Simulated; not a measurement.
Method: DFT PBE, scalar-relativistic, plane waves, PAW. Settings: cutoff 420 eV, Γ-centred meshes spaced at most about 0.3 Å⁻¹, and about 0.25 Å⁻¹ or finer for metals (2π included), Gaussian smearing. No spin polarisation.

Each guess is relaxed in cell and atoms at zero pressure, on a coarse mesh first where it starts far from rest and then on a converged one. The steps can't lower the symmetry of the start, but it can rise. Energies are static (0 K, no zero-point motion).

Two unrelaxed guesses for BeTe3:

A.

```cif
data_structure
_symmetry_space_group_name_H-M 'P6/mmm'
_symmetry_Int_Tables_number 191
_cell_length_a 5.9138
_cell_length_b 5.9138
_cell_length_c 3.6042
_cell_angle_alpha 90.000
_cell_angle_beta 90.000
_cell_angle_gamma 120.000
_cell_volume 109.16
loop_
_atom_site_label
_atom_site_type_symbol
_atom_site_symmetry_multiplicity
_atom_site_Wyckoff_symbol
_atom_site_fract_x
_atom_site_fract_y
_atom_site_fract_z
_atom_site_occupancy
Be1 Be 1 b 0.00000 0.00000 0.50000 1
Te1 Te 2 d 0.33333 0.66667 0.50000 1
Te2 Te 1 a 0.00000 0.00000 0.00000 1
```

B.

```cif
data_structure
_symmetry_space_group_name_H-M 'Im-3m'
_symmetry_Int_Tables_number 229
_cell_length_a 6.0775
_cell_length_b 6.0775
_cell_length_c 6.0775
_cell_angle_alpha 90.000
_cell_angle_beta 90.000
_cell_angle_gamma 90.000
_cell_volume 224.48
loop_
_atom_site_label
_atom_site_type_symbol
_atom_site_symmetry_multiplicity
_atom_site_Wyckoff_symbol
_atom_site_fract_x
_atom_site_fract_y
_atom_site_fract_z
_atom_site_occupancy
Be1 Be 2 a 0.00000 0.00000 0.00000 1
Te1 Te 6 b 0.50000 0.00000 0.00000 1
```

**Question.** Where do they end, and which end is lower?

**Answer.** B ends lower, by 205 meV/atom. A: P6/mmm at 27.3 Å³/atom → P6/mmm at 28.7 Å³/atom; B: Im-3m at 28.1 Å³/atom → Im-3m at 27.2 Å³/atom. Counting Te atoms around Be (those within 1.25 times the shortest such distance or 1.15 times the sum of covalent radii; the shortest distance is added where it is long for a bond), the end of A has Be 2 and the end of B has Be 6 from 3.0 Å. The end of B holds Te–Te bonds in all directions (shortest 3.01 Å); in the end of A the shortest Te–Te distance is 3.07 Å, near bonding range too. End of A. Conventional cell: a = 5.321 Å, c = 4.686 Å. Be is surrounded by 2 Te at 2.34 Å and 6 Te at 3.07 Å; Te on a site of symmetry -6m2 is surrounded by 3 Te at 3.07 Å and 3 Be at 3.07 Å; Te on a site of symmetry 6/mmm is surrounded by 2 Be at 2.34 Å. End of B. Conventional cell: a = 6.012 Å. Be has 6 Te at 3.01 Å; Te is surrounded by 2 Be at 3.01 Å and 4 Te at 3.01 Å.

Ends held by symmetry can be saddle points. Neither end is the lowest form computed: that has space group P-6m2 (No. 187) and lies 105 meV/atom below the better end. Even the lowest of the cells shown lies +0.29 eV/atom against the elements. Weakly bound directions are ill-defined at this level, which has no dispersion term (P6/mmm), and this can change margins and order among such cells. Spin–orbit coupling, which can matter for Te, is left out. Some structure types and database cells were kept out of the candidates from the start, so a known form may be missing.
